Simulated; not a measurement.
Input and command of a calculation (plane waves; scalar-relativistic PAW potentials unless the input names others):

```yaml
crystal:
  lattice:
    - [2.8819519399, 0.0, 0.0]
    - [-1.44097597, 2.4958435925, 0.0]
    - [0.0, 0.0, 34.0]
  atoms:
    - { symbol: Ti, position: [0.3333333333, 0.6666666667, 0.5365201433] }
    - { symbol: Ti, position: [0.6666666667, 0.3333333333, 0.4634798567] }
    - { symbol: "N", position: [0.0, 0.0, 0.5] }
    - { symbol: F, position: [0.0, 0.0, 0.5753720816] }
    - { symbol: F, position: [0.0, 0.0, 0.4246279184] }
  periodic: [true, true, false]
basis:
  ecutwfc: 420
kpoints:
  mp_grid: { grid: [15, 15, 1] }
hamiltonian:
  xc: revpbe
  dispersion: d3bj
scf:
  occupations: { method: gaussian, width: 0.1 }
  lower_state_search: standard
  initial_density: { chi_scale: 0.1 }
output:
  forces: true
  eigenvalues: true
  stress: true
```

```bash
dft run input.yaml --threads 2 --pin off --max-ram 6144MiB --backend cpu --events-out ev --progress --plain --runs-dir out
```

Abridged log:
```
Pseudopotentials: kind: paw
Pseudopotential: Ti, paw, valence charge 12, recommended cutoff 420 eV (normal)
Pseudopotential: N, paw, valence charge 5, recommended cutoff 420 eV (normal)
Pseudopotential: F, paw, valence charge 7, recommended cutoff 420 eV (normal)
Functional definition: revPBE
Crystal: 5 atoms, lattice volume = 244.559 Å³
Basis set: ecut = 420 eV, 4769 PW (Γ), exchange–correlation on 40×40×480 points (8 copies of the dense FFT grid, shifted against one another)
Bands: 27, of which v1, the nominal top of the filled ones, is band 22 counted from 1 (21 counted from 0)
Symmetry: 12 space group operations
Space group: P-3m1 (ITA 164), of the structure as read, at distance tolerance 6.3e-5 Å
k-points: 27 of 225
Initial density: superposition of atomic densities (chi_scale 0.1, normalization cell, long waves kept whole (reshape's long-wave potential 6.28 eV rms))
Initial wavefunctions: pseudopotential atomic-orbital guess
Functional: x = revpbe(κ = 1.245, μ = 0.21951497), c = pbe(β = 0.06672455)
SCF iter   1: F=—  HF=-7112.522791 eV  |F-HF|=—  |Δ(HF+E_count)|=         —  Δρ=4.68e-1  dr2=1.30e3  ethr=3.10e-3  ⟨swp⟩=17.1  Hψ=7652  notcnv=0
SCF iter   2: F=—  HF=-7193.752757 eV  |F-HF|=—  |Δ(HF+E_count)|=    8.12e1  Δρ=3.46e-1  dr2=6.35e3  ethr=3.10e-3  ⟨swp⟩=21.0  Hψ=15285  notcnv=1  defer=15  recentre
SCF iter   3: F=—  HF=-7036.192973 eV  |F-HF|=—  |Δ(HF+E_count)|=    1.58e2  Δρ=1.39e-1  dr2=5.28e1  ethr=3.10e-3  ⟨swp⟩=19.2  Hψ=9898  notcnv=0  defer=80
SCF iter   4: F=—  HF=-7029.489152 eV  |F-HF|=—  |Δ(HF+E_count)|=    6.70e0  Δρ=8.04e-2  dr2=2.53e1  ethr=3.10e-3  ⟨swp⟩=10.3  Hψ=4083  notcnv=0  defer=81
SCF iter   5: F=—  HF=-7030.987239 eV  |F-HF|=—  |Δ(HF+E_count)|=    1.50e0  Δρ=3.81e-2  dr2=1.59e1  ethr=3.10e-3  ⟨swp⟩=8.6  Hψ=3251  notcnv=0  defer=91
SCF iter   6: F=—  HF=-7028.463681 eV  |F-HF|=—  |Δ(HF+E_count)|=    2.52e0  Δρ=3.08e-2  dr2=1.17e1  ethr=3.10e-3  ⟨swp⟩=6.7  Hψ=1948  notcnv=0  defer=70
SCF iter   7: F=—  HF=-7024.900062 eV  |F-HF|=—  |Δ(HF+E_count)|=    3.56e0  Δρ=2.14e-2  dr2=7.04e0  ethr=3.10e-3  ⟨swp⟩=5.5  Hψ=1758  notcnv=0  defer=50
SCF iter   8: F=—  HF=-7022.103121 eV  |F-HF|=—  |Δ(HF+E_count)|=    2.80e0  Δρ=1.67e-2  dr2=3.84e0  ethr=3.10e-3  ⟨swp⟩=4.1  Hψ=1410  notcnv=0  defer=40
   ...
SCF iter  10: F=—  HF=-7019.182330 eV  |F-HF|=—  |Δ(HF+E_count)|=    1.15e0  Δρ=2.64e-3  dr2=2.24e-1  ethr=3.10e-3  ⟨swp⟩=4.3  Hψ=1313  notcnv=0  defer=40
SCF iter  11: F=—  HF=-7018.993944 eV  |F-HF|=—  |Δ(HF+E_count)|=   1.88e-1  Δρ=6.54e-4  dr2=6.03e-4  ethr=5.21e-4  ⟨swp⟩=4.5  Hψ=1507  notcnv=0  defer=40
SCF iter  12: F=—  HF=-7018.996967 eV  |F-HF|=—  |Δ(HF+E_count)|=   3.02e-3  Δρ=6.11e-4  dr2=4.55e-4  ethr=1.40e-6  ⟨swp⟩=5.3  Hψ=2166  notcnv=0  defer=29
SCF iter  13: F=—  HF=-7018.997054 eV  |F-HF|=—  |Δ(HF+E_count)|=   8.64e-5  Δρ=1.35e-4  dr2=3.03e-5  ethr=1.06e-6  ⟨swp⟩=3.2  Hψ=1469  notcnv=0  defer=28
SCF iter  14: F=—  HF=-7018.997181 eV  |F-HF|=—  |Δ(HF+E_count)|=   1.27e-4  Δρ=7.69e-5  dr2=7.57e-6  ethr=7.06e-8  ⟨swp⟩=4.0  Hψ=1810  notcnv=0  defer=27
SCF iter  15: F=—  HF=-7018.997198 eV  |F-HF|=—  |Δ(HF+E_count)|=   1.72e-5  Δρ=2.48e-5  dr2=7.61e-7  ethr=1.76e-8  ⟨swp⟩=3.0  Hψ=1562  notcnv=0  defer=26
SCF iter  16: F=—  HF=-7018.997202 eV  |F-HF|=—  |Δ(HF+E_count)|=   3.60e-6  Δρ=1.32e-5  dr2=2.49e-7  ethr=1.77e-9  ⟨swp⟩=3.8  Hψ=1621  notcnv=0  defer=26
SCF iter  17: F=-7018.997203 eV  HF=-7018.997203 eV  |F-HF|=1.45e-7  |Δ(HF+E_count)|=   1.04e-6  Δρ=7.71e-6  dr2=9.25e-8  ethr=2.33e-10  ⟨swp⟩=31.8  Hψ=9046  notcnv=0
SCF 1 converged in 17 iterations: F = -7018.997203 eV  dr2 = 9.25e-8
SCF converged after 17 iterations
Free energy (F): -7018.997203 eV
Harris-Foulkes:  -7018.997203 eV  (|F-HF|=1.45e-7)
Internal energy: -7018.978684 eV  (E = F + TS)
E sigma→0 (E₀):  -7018.987943 eV
Entropy (-TS):   -0.018519 eV (-3.704 meV/atom)
Fermi energy:    -4.866456 eV
  E_disp       = -2.348067  (pairwise vdW)
--- Forces (eV/Å), atoms counted from 1 ---
  atom   1  Ti     0.00000000     0.00000000    -0.12485988
  atom   2  Ti     0.00000000     0.00000000     0.12485988
  atom   3  N      0.00000000     0.00000000     0.00000000
  atom   4  F      0.00000000     0.00000000     0.16412442
  atom   5  F      0.00000000     0.00000000    -0.16412442
--- 2D stress c σ (N/m, compression-positive) ---
       -0.268065       0.000000       0.000000
        0.000000      -0.268065       0.000000
        0.000000       0.000000       0.000000
  P = ½ c Tr σ = -0.2681 N/m
```

Apart from outputs and empty bands, the input differs from a reference run on usual settings in hamiltonian.xc: "pbe" → "revpbe"; scf.lower_state_search: not typed → "standard"; scf.initial_density.chi_scale: not typed → 0.1. The reference, at the same geometry, gave largest force 0.003 eV/Å, no gap on the mesh. This run converged in 17 SCF iterations with a total energy on another zero, largest force 0.164 eV/Å, no gap on the mesh.

Run times: of two timed runs behind this (inputs of 5 atoms), the shorter took 17 s of wall time and the longer 47 s, on 2 threads (processor not recorded). Among them: PBE+D3(BJ) single point, 47 s. The program was a development build.
